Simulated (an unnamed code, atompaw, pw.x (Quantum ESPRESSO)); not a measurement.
# From atom to crystal: PAW (atompaw) potential for chlorine (Cl)

atompaw 4.2.0.5 input, output lines left out:

```
Cl 17
LDA-PW scalarrelativistic loggrid 1500 logderivrange -4 5 226
3 3 0 0 0 0
3 0 1.75
3 1 5.25
0 0 0
c
c
v
c
v
1
1.45 1.05 1.45 1.00
y
2.15
n
y
3
n
bloechl sinc
2 0 troulliermartins
```

Crystal test: fcc Cl in pw.x 7.5, no spin, 14³ k-points, Fermi–Dirac smearing 0.01 Ry, cutoffs 85/850 Ry. The lattice is a test structure that the element need not adopt, and mesh and smearing are coarse.

pw.x input:

```
&control
  calculation='scf', prefix='x', pseudo_dir='./', outdir='./tmp', tstress=.true., disk_io='low'
/
&system
  ibrav=0, nat=1, ntyp=1, ecutwfc=85, ecutrho=850, nbnd=11,
  occupations='smearing', smearing='fd', degauss=0.01
/
&electrons
  conv_thr=1e-09, mixing_beta=0.4, electron_maxstep=70
/
ATOMIC_SPECIES
Cl 1.0 Cl.UPF
CELL_PARAMETERS angstrom
  0.00000000 2.09169052 2.09169052
  2.09169052 0.00000000 2.09169052
  2.09169052 2.09169052 0.00000000
ATOMIC_POSITIONS crystal
Cl 0.0000 0.0000 0.0000
K_POINTS automatic
14 14 14 0 0 0
```

```bash
pw.x < Cl.scf.in > Cl.scf.out
```

Q: How does the run end?

A: It converges; the pressure is -9132.55 GPa against -0.04 GPa from all-electron LAPW. The pseudo pressure rises with volume over the whole range, a mechanical instability. Note: ghost state, extra bound levels that the all-electron valence spectrum of the same l lacks: s at -11.0 eV. A true bound ghost makes a file unfit for plane-wave use. The logarithmic derivative shows an extra or strongly shifted pseudo pole above the reference energy (s near -0.82 Ry). A pressure error of this size marks a broken potential; the numbers have no physical meaning. The log shows:

```
     negative rho (up, down):  1.194E+02 0.000E+00
     total energy              =    1563.72291011 Ry
     estimated scf accuracy    <     508.95852614 Ry
     iteration #  3     ecut=    85.00 Ry     beta= 0.40
     negative rho (up, down):  9.545E+00 0.000E+00
     total energy              =    -198.92340821 Ry
     estimated scf accuracy    <   15133.73142854 Ry
     iteration #  4     ecut=    85.00 Ry     beta= 0.40
     negative rho (up, down):  2.156E+01 0.000E+00
     total energy              =    -343.47493592 Ry
     estimated scf accuracy    <     812.74739281 Ry
     [... 17 iterations left out ...]
     iteration # 22     ecut=    85.00 Ry     beta= 0.40
     negative rho (up, down):  3.714E+01 0.000E+00
     total energy              =    -393.92570410 Ry
     estimated scf accuracy    <       0.00000337 Ry
     iteration # 23     ecut=    85.00 Ry     beta= 0.40
     negative rho (up, down):  3.714E+01 0.000E+00
     total energy              =    -393.92570504 Ry
     estimated scf accuracy    <       0.00000003 Ry
     iteration # 24     ecut=    85.00 Ry     beta= 0.40
     negative rho (up, down):  3.714E+01 0.000E+00
     total energy              =    -393.92570528 Ry
     estimated scf accuracy    <          3.0E-09 Ry
     iteration # 25     ecut=    85.00 Ry     beta= 0.40
     negative rho (up, down):  3.714E+01 0.000E+00
     the Fermi energy is  -698.7278 ev
!    total energy              =    -393.92570538 Ry
     estimated scf accuracy    <          5.8E-10 Ry
     smearing contrib. (-TS)   =      -0.00397119 Ry
     The total energy is F=E-TS. E is the sum of the following terms:
     one-electron contribution =      51.17892796 Ry
     hartree contribution      =    2444.16601326 Ry
     xc contribution           =    -165.78734225 Ry
     ewald contribution        =     -28.41816717 Ry
     one-center paw contrib.   =   -2695.06116600 Ry
     convergence has been achieved in  25 iterations
     negative rho (up, down):  3.714E+01 0.000E+00
          total   stress  (Ry/bohr**3)                   (kbar)     P=   -91325.54
```

Cost: one of the runs behind this, made with atompaw, took 2.5 s of wall time on one thread of Intel Xeon Platinum 8259CL. Command: `atompaw < Cl.input > Cl.log`. The machine was shared, so the time is rough.
